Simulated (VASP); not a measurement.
# SiO2 (C2) in VASP: single point with PBE

Aim: the single point of SiO2 with PBE.

Everything below comes from runs of VASP 6.6.1. Logs are shortened: lines on timing, memory, paths and dates and some standing lists are left out, and cuts for length are marked.

**1. The cell of the first run**

It takes space group C2 (No. 5, monoclinic). Conventional cell: a = 8.690 Å, b = 5.042 Å, c = 5.510 Å, α = 90.00°, β = 90.26°, γ = 90.00°. Si (site symmetry 2) is surrounded by 4 O at 1.62 to 1.63 Å. Around Si (site symmetry 1) lie 4 O at 1.62 to 1.63 Å. Around O (site symmetry 1) lie 2 Si at 1.63 Å. O (site symmetry 1) is surrounded by 2 Si at 1.62 to 1.63 Å. Around O (site symmetry 1) lie 2 Si at 1.62 to 1.63 Å.

The cell was built by a generator and needn't be a form met in nature.

**2. Single point, PBE (the structure that the rattled cell fell into)**

Contents of INCAR:

```
SYSTEM = SiO2
PREC = Accurate
ENCUT = 520
EDIFF = 1E-6
ISMEAR = 0
SIGMA = 0.1
LREAL = .False.
LASPH = .True.
NELM = 100
ALGO = Normal
ISIF = 2
LWAVE = .False.
LCHARG = .False.
GGA = PE
NBANDS = 34
```

Contents of KPOINTS:

```
Automatic mesh
0
Gamma
  4 4 4
  0 0 0
```

Contents of POSCAR:

```
SiO2
1.0
    4.3452315144     -2.5209417402      0.0000000000
    4.3452315144      2.5209417402      0.0000000000
   -0.0251108042      0.0000000000      5.5104166848
Si O
3 6
Direct
    0.5207080530      0.4792919470      0.5000000000
    0.0013756987      0.5233880224      0.8333687648
    0.4766119776      0.9986243013      0.1666312352
    0.2541050608      0.5888805939      0.7050111192
    0.8379856351      0.4188837650      0.6275580809
    0.5811162350      0.1620143649      0.3724419191
    0.4111194061      0.7458949392      0.2949888808
    0.1639474875      0.2509802281      0.0336268773
    0.7490197719      0.8360525125      0.9663731227
```

Potentials or basis: VASP PAW PBE potentials, release 64 (Si, O).

Started as:

```
$ cat potpaw_PBE.64/Si/POTCAR potpaw_PBE.64/O/POTCAR > POTCAR
$ mpirun -np 1 vasp_std > vasp.out
```

OUTCAR:

```text
SYSTEM = SiO2
   PREC = Accurate
   ENCUT = 520
   EDIFF = 1E-6
   ISMEAR = 0
   LREAL = .False.
   LASPH = .True.
   NELM = 100
   ISIF = 2
   GGA = PE

 ion  position               nearest neighbor table
   1  0.521  0.479  0.500-   5 1.62   6 1.62   4 1.63   7 1.63   3 3.11   2 3.11   3 3.12   2 3.12

   2  0.001  0.523  0.833-   9 1.62   4 1.63   5 1.63   8 1.63   1 3.11   1 3.12   3 3.13   3 3.13

   3  0.477  0.999  0.167-   8 1.62   7 1.63   6 1.63   9 1.63   1 3.11   1 3.12   2 3.13   2 3.13

   4  0.254  0.589  0.705-   2 1.63   1 1.63
   5  0.838  0.419  0.628-   1 1.62   2 1.63
   6  0.581  0.162  0.372-   1 1.62   3 1.63
   7  0.411  0.746  0.295-   3 1.63   1 1.63
   8  0.164  0.251  0.034-   3 1.62   2 1.63
   9  0.749  0.836  0.966-   2 1.62   3 1.63

  LATTYP: Found a base centered monoclinic cell.
 ALAT       =     8.6904630288
 B/A-ratio  =     0.5801628134
 C/A-ratio  =     0.6340828884
 COS(beta)  =    -0.0045569228

  Lattice vectors:

 A1 = (   4.3452315144,  -2.5209417402,   0.0000000000)
 A2 = (   4.3452315144,   2.5209417402,   0.0000000000)
 A3 = (  -0.0251108042,   0.0000000000,   5.5104166848)

Analysis of symmetry for initial positions (statically):
=====================================================================
 Subroutine PRICEL returns:
 Original cell was already a primitive cell.

 Routine SETGRP: Setting up the symmetry group for a
 base centered monoclinic supercell.

 Subroutine GETGRP returns: Found  2 space group operations
 (whereof  2 operations were pure point group operations)
 out of a pool of  4 trial point group operations.

The static configuration has the point symmetry C_2 .

Analysis of symmetry for dynamics (positions and initial velocities):
=====================================================================
 Subroutine PRICEL returns:
 Original cell was already a primitive cell.

 Routine SETGRP: Setting up the symmetry group for a
 base centered monoclinic supercell.

 Subroutine GETGRP returns: Found  2 space group operations
 (whereof  2 operations were pure point group operations)
 out of a pool of  4 trial point group operations.

The dynamic configuration has the point symmetry C_2 .

 Subroutine INISYM returns: Found  2 space group operations
 (whereof  2 operations are pure point group operations),
 and found     1 'primitive' translations

----------------------------------------------------------------------------------------

                                     Primitive cell

  volume of cell :     120.7230

  direct lattice vectors                    reciprocal lattice vectors
     4.345231514 -2.520941740  0.000000000     0.115068667 -0.198338578  0.000524364
     4.345231514  2.520941740  0.000000000     0.115068667  0.198338578  0.000524364
    -0.025110804  0.000000000  5.510416685     0.000000000  0.000000000  0.181474480

  length of vectors
     5.023562896  5.023562896  5.510473899     0.229301689  0.229301689  0.181474480

  position of ions in fractional coordinates (direct lattice)
     0.520708053  0.479291947  0.500000000
     0.001375699  0.523388022  0.833368765
     0.476611978  0.998624301  0.166631235
     0.254105061  0.588880594  0.705011119
     0.837985635  0.418883765  0.627558081
     0.581116235  0.162014365  0.372441919
     0.411119406  0.745894939  0.294988881
     0.163947488  0.250980228  0.033626877
     0.749019772  0.836052512  0.966373123

  ion indices of the primitive-cell ions
   primitive index   ion index
                 1           1
                 2           2
                 3           3
                 4           4
                 5           5
                 6           6
                 7           7
                 8           8
                 9           9

----------------------------------------------------------------------------------------

 KPOINTS: Automatic mesh

Automatic generation of k-mesh.
 Grid dimensions read from file:
 generate k-points for:    4    4    4

 Generating k-lattice:

  Cartesian coordinates                     Fractional coordinates (reciprocal lattice)
     0.028767167 -0.049584645  0.000131091     0.250000000  0.000000000  0.000000000
     0.028767167  0.049584645  0.000131091     0.000000000  0.250000000  0.000000000
     0.000000000  0.000000000  0.045368620     0.000000000  0.000000000  0.250000000

  Length of vectors
     0.057325422  0.057325422  0.045368620

  Shift w.r.t. Gamma in fractional coordinates (k-lattice)
     0.000000000  0.000000000  0.000000000

 Subroutine IBZKPT returns following result:
 ===========================================

 Found     24 irreducible k-points:

 Following reciprocal coordinates:
            Coordinates               Weight
  0.000000  0.000000  0.000000      1.000000
  0.250000  0.000000 -0.000000      4.000000
  0.500000  0.000000 -0.000000      2.000000
  0.250000  0.250000 -0.000000      2.000000
  0.500000  0.250000  0.000000      4.000000
 -0.250000  0.250000  0.000000      2.000000
[... 16 lines left out ...]
 -0.250000  0.250000  0.500000      2.000000
  0.500000  0.500000  0.500000      1.000000
   k-points           NKPTS =     24   k-points in BZ     NKDIM =     24   number of bands    NBANDS=     34
   number of dos      NEDOS =    301   number of ions     NIONS =      9
   total plane-waves  NPLWV =  67200
   dimension x,y,z NGX =    40 NGY =   40 NGZ =   42
   dimension x,y,z NGXF=    80 NGYF=   80 NGZF=   84
   ions per type =               3   6
   NGX,Y,Z   is equivalent  to a cutoff of  13.24, 13.24, 12.67 a.u.
   NGXF,Y,Z  is equivalent  to a cutoff of  26.47, 26.47, 25.34 a.u.
 SYSTEM =  SiO2
   PREC   = accura    normal or accurate (medium, high low for compatibility)
   ISTART =      0    job   : 0-new  1-cont  2-samecut
   ICHARG =      2    charge: 1-file 2-atom 10-const
   ISPIN  =      1    spin polarized calculation?
   LNONCOLLINEAR =      F non collinear calculations
   LSORBIT =      F    spin-orbit coupling
   LASPH  =      T    aspherical Exc in radial PAW
   ENCUT  =  520.0 eV  38.22 Ry    6.18 a.u.   9.34  9.34 10.25*2*pi/ulx,y,z
   NELM   =    100;   NELMIN=  2; NELMDL= -5     # of ELM steps
   EDIFF  = 0.1E-05   stopping-criterion for ELM
   LREAL  =      F    real-space projection
   EDIFFG = 0.1E-04   stopping-criterion for IOM
   NSW    =      0    number of steps for IOM
   IBRION =     -1    ionic relax: 0-MD 1-quasi-New 2-CG
   NFREE  =      0    steps in history (QN), initial steepest desc. (CG)
   ISIF   =      2    stress and relaxation
   ISYM   =      2    0-nonsym 1-usesym 2-fastsym
   POTIM  = 0.5000    time-step for ionic-motion
   TEBEG  =    0.0;   TEEND  =   0.0 temperature during run
   PSTRESS=    0.0 pullay stress
   NELECT =      48.0000    total number of electrons
   NUPDOWN=      -1.0000    fix difference up-down
   EMIN   =  10.00;   EMAX   =-10.00  energy-range for DOS
   EFERMI =   0.00;   METHOD = LEGACY
   ISMEAR =     0;   SIGMA  =   0.10  broadening in eV -4-tet -1-fermi 0-gaus
   EFERMI_NEDOS =   21; number of points for ismear=-14 and -15
   IALGO  =     38    algorithm
   IMIX   =      4    mixing-type and parameters
     AMIX     =   0.40;   BMIX     =  1.00
     AMIX_MAG =   1.60;   BMIX_MAG =  1.00
  volume/ion in A,a.u.               =      13.41        90.52
  Fermi-wavevector in a.u.,A,eV,Ry     =   1.203812  2.274874 19.717051  1.449162
  Thomas-Fermi vector in A             =   2.339554
   LORBIT       =      0    0 simple, 1 ext, 2 COOP (PROOUT), +10 PAW based schemes
   GGA     = PE    functional components
   LHFCALC =     F    Hartree Fock is set to
   AEXX    =    0.0000 exact exchange contribution
   IVDW    =     0    specifies the selected vdW correction
   LEPSILON=     F    determine dielectric tensor
   LRPA    =     F    only Hartree local field effects (RPA)
 non-spin polarized calculation
 Gauss-broadening in eV      SIGMA  =   0.10
  energy-cutoff  :      520.00
  volume of cell :      120.72
 maximum number of plane-waves:      3282
 NGX is ok and might be reduce to    40
   NGX = 19   NGY = 19   NGZ = 21

 number of electron      48.0000002 magnetization

 Free energy of the ion-electron system (eV)
  ---------------------------------------------------
  ext. energy  EPLUGINS =         0.00000000
  ---------------------------------------------------
  free energy    TOTEN  =       -71.14530083 eV

  energy without entropy =      -71.14530083  energy(sigma->0) =      -71.14530083

 E-fermi :   1.0708     XC(G=0):  -8.8742

 val. band max:        0.6150420386   @ k =   0.5000   0.5000  -0.0000
 cond. band min:       6.2838465814   @ k =   0.0000   0.0000   0.0000
 fundamental gap:      5.6688045428
 Fermi energy:         1.0708323516

 k-point     1 :       0.0000    0.0000    0.0000
  band No.  band energies     occupation
      1     -18.6407      2.00000
      2     -17.2019      2.00000
      3     -17.2008      2.00000
      4     -16.6102      2.00000
      5     -16.5717      2.00000
      6     -16.5661      2.00000
[... 26 lines left out ...]
     33      13.2305      0.00000
     34      13.2776      0.00000

 k-point     2 :       0.2500    0.0000   -0.0000
  band No.  band energies     occupation
      1     -18.4773      2.00000
      2     -17.4060      2.00000
      3     -17.1847      2.00000
      4     -16.6272      2.00000
      5     -16.5922      2.00000
      6     -16.5797      2.00000
[... 26 lines left out ...]
     33      12.7666      0.00000
     34      13.0964      0.00000

 k-point     3 :       0.5000    0.0000   -0.0000
  band No.  band energies     occupation
      1     -18.1924      2.00000
      2     -17.7416      2.00000
      3     -17.1666      2.00000
      4     -16.6351      2.00000
      5     -16.6065      2.00000
      6     -16.5976      2.00000
[... 26 lines left out ...]
     33      12.2490      0.00000
     34      12.8175      0.00000

 k-point     4 :       0.2500    0.2500   -0.0000
  band No.  band energies     occupation
      1     -18.4757      2.00000
      2     -17.4059      2.00000
      3     -17.1851      2.00000
      4     -16.6238      2.00000
      5     -16.5926      2.00000
      6     -16.5845      2.00000
[... 26 lines left out ...]
     33      12.7516      0.00000
     34      13.0876      0.00000

 k-point     5 :       0.5000    0.2500    0.0000
  band No.  band energies     occupation
      1     -18.1963      2.00000
      2     -17.7215      2.00000
      3     -17.1901      2.00000
      4     -16.6308      2.00000
      5     -16.6069      2.00000
      6     -16.5944      2.00000
[... 621 lines left out ...]
 k-point    22 :       0.5000    0.2500    0.5000
  band No.  band energies     occupation
      1     -18.1312      2.00000
      2     -17.7428      2.00000
      3     -17.2359      2.00000
      4     -16.6475      2.00000
      5     -16.6041      2.00000
      6     -16.5985      2.00000
[... 26 lines left out ...]
     33      11.6996      0.00000
     34      12.3791      0.00000

 k-point    23 :      -0.2500    0.2500    0.5000
  band No.  band energies     occupation
      1     -18.1337      2.00000
      2     -17.7429      2.00000
      3     -17.2352      2.00000
      4     -16.6453      2.00000
      5     -16.6038      2.00000
      6     -16.5985      2.00000
[... 26 lines left out ...]
     33      11.6915      0.00000
     34      12.3355      0.00000

 k-point    24 :       0.5000    0.5000    0.5000
  band No.  band energies     occupation
      1     -18.1349      2.00000
      2     -17.7206      2.00000
      3     -17.2635      2.00000
      4     -16.6528      2.00000
      5     -16.5961      2.00000
      6     -16.5923      2.00000
[... 26 lines left out ...]
     33      11.7382      0.00000
     34      12.1877      0.00000

------------------------ aborting loop because EDIFF is reached ----------------------------------------

  FORCE on cell =-STRESS in cart. coord.  units (eV):
  Direction    XX          YY          ZZ          XY          YZ          ZX
  --------------------------------------------------------------------------------------
  -------------------------------------------------------------------------------------
  Total        0.0976508      0.1253419      0.1894521      0.0000000      0.0000000      0.0514682
  in kB        1.2959737      1.6634761      2.5143157      0.0000000      0.0000000      0.6830612
  external PRESSURE =       1.8245885 kB  Pullay stress =       0.0000000 kB

 VOLUME and BASIS-vectors are now :
 -----------------------------------------------------------------------------
  energy-cutoff  :      520.00
  volume of cell :      120.72
      direct lattice vectors                 reciprocal lattice vectors
     4.345231514 -2.520941740  0.000000000     0.115068667 -0.198338578  0.000524364
     4.345231514  2.520941740  0.000000000     0.115068667  0.198338578  0.000524364
    -0.025110804  0.000000000  5.510416685     0.000000000  0.000000000  0.181474480

 POSITION                                       TOTAL-FORCE (eV/Angst)
 -----------------------------------------------------------------------------------
      4.33268     -0.10441      2.75521         0.000000     -0.018589      0.000000
      2.25929      1.31596      4.59221        -0.035583     -0.051184     -0.005951
      6.40606      1.31596      0.91821         0.035583     -0.051184      0.005951
      3.64526      0.84395      3.88491        -0.047168      0.014172      0.048138
      5.44563     -1.05653      3.45811         0.013008     -0.022151     -0.007034
      3.21972     -1.05653      2.05231        -0.013008     -0.022151      0.007034
      5.02009      0.84395      1.62551         0.047168      0.014172     -0.048138
      1.80211      0.21940      0.18530        -0.013982      0.068458     -0.047169
      6.86324      0.21940      5.32512         0.013982      0.068458      0.047169
 -----------------------------------------------------------------------------------
    total drift:                                0.000000      0.000166     -0.000000

  FREE ENERGIE OF THE ION-ELECTRON SYSTEM (eV)
  ---------------------------------------------------
  free  energy   TOTEN  =       -71.1453008268 eV

  energy  without entropy=      -71.1453008268  energy(sigma->0) =      -71.14530083
```

Run time: 83 s. Hardware: 1 thread of Intel Xeon Platinum 8259CL at 2.50GHz (Skylake/Cascade Lake), shared host; peak memory 0.26 GiB.

What came out:

```
Free energy            : -71.1453 eV
Pressure               : 0.2 GPa
Largest force          : 0.084 eV/Å
Band gap on the k mesh : 5.67 eV, indirect (least direct gap 6.00 eV)
```

Forces on the atoms (eV/Å):
```
Si   0.000 -0.019  0.000
Si  -0.036 -0.051 -0.006
Si   0.036 -0.051  0.006
O   -0.047  0.014  0.048
O    0.013 -0.022 -0.007
O   -0.013 -0.022  0.007
O    0.047  0.014 -0.048
O   -0.014  0.068 -0.047
O    0.014  0.068  0.047
```

Levels at points of the mesh, in eV from the valence-band top:
| k point | band 22 | band 23 | band 24 | band 25 | band 26 | band 27 |
| --- | --- | --- | --- | --- | --- | --- |
| (0.00, 0.00, 0.00) | -0.49 | -0.36 | -0.33 | 5.67 | 9.07 | 9.07 |
| (0.50, 0.00, 0.00) | -0.82 | -0.28 | -0.03 | 7.81 | 8.60 | 9.43 |
| (0.50, 0.50, 0.00) | -0.81 | -0.26 | 0.00 | 7.82 | 8.61 | 9.46 |
| (0.00, 0.00, 0.50) | -0.14 | -0.14 | -0.11 | 7.56 | 7.56 | 8.76 |
| (0.50, 0.00, 0.50) | -0.77 | -0.61 | -0.22 | 8.37 | 8.94 | 9.40 |
| (0.50, 0.50, 0.50) | -0.73 | -0.61 | -0.23 | 8.37 | 8.95 | 9.38 |

A k mesh can miss the band edges.
